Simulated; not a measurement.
## Equation of state of ytterbium, hcp

Computed with an electronic-structure code, DFT, PBEsol, plane waves (420 eV) with PAW, scalar-relativistic. (PAW data from PBE, frozen cores regenerated.)

The cell is scaled uniformly from the relaxed one, with fractional coordinates and shape fixed. Energies are extrapolated to zero smearing, pressures are those at the given smearing. Magnetic state: spin not included.

```tsv
V (Å³/atom)	E − E₀ (meV/atom)	P (GPa)
28.403	34.4	3.38
29.694	13.9	2.04
30.985	3.0	0.94
32.276	0.0	0.03
33.567	3.7	-0.73
34.858	12.7	-1.36
36.149	26.4	-1.88
```

**Question.** Fit a third-order Birch-Murnaghan equation.

**Answer.** V₀ = 32.17 Å³/atom, B₀ = 21 GPa, B₀′ = 3.7.

Run times: 7 timed runs behind this (PBEsol equation of state; inputs of 2 atoms) took 4.2 to 7.3 s of wall time each (median 6.1 s), on 2 threads of Arm Neoverse V1. The hosts were shared with other jobs. The program was a development build.
